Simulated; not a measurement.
Method: PBE, no spin polarisation; PAW, plane waves to 420 eV, 9×9×4 Γ-centred mesh, fermi-dirac occupations (width 0.0343 eV), atoms fixed.

Computed maps in the lattice plane spanned by a (left to right, 4.49 Å, 14 points from zero) and b (bottom to top, 4.49 Å, 14 points from zero), 60° apart, at height 0.250 along c. The fields are smooth PAW ones with compensation charges, not the true ones near nuclei.

Valence density. Digits on a logarithmic scale: 0 up to 0.03 e/Å³, each further digit a factor of 1.6, 9 from 1.3 e/Å³ up:
```
22234567765432
22234578987543
32234579999754
43334579999975
54554568999986
56787657999997
67999976789987
57999997567776
56999999655555
44799999744444
33589999853333
22357999753222
22234677643222
22234556554322
```

ELF. Ten even steps from '0' (0.05) to '9' (0.86):
```
00025666666520
00026887778862
10015886446885
10001686222686
20220267422476
22797226742476
24999942676676
24985894268886
22980089226886
10795059701565
10299889920122
00027999720000
00000244200000
00011222221100
```

The cell is SrAsAu. Which atoms lie within 0.2 Å of this plane, and where (fractions of a and b)?

Sr at (0.33, 0.33), As at (0.67, 0.67). The whole cell:
```xyz
6
Lattice="2.2469 3.8917 0.0000 -2.2469 3.8917 0.0000 0.0000 0.0000 8.3643" Properties=species:S:1:pos:R:3 pbc="T T T"
Au    0.0000    0.0000    0.0000
Au    0.0000    0.0000    4.1821
Sr   -0.0002    2.5946    2.0911
Sr   -0.0002    5.1888    6.2732
As   -0.0002    2.5946    6.2732
As   -0.0002    5.1888    2.0911
```

Origin: a known structure type with other elements, at an estimated volume, so it need not be a known compound.

Timing: the run behind this (6 atoms in its input) took 66 s of wall time on one thread (processor not recorded). The program was a development build.
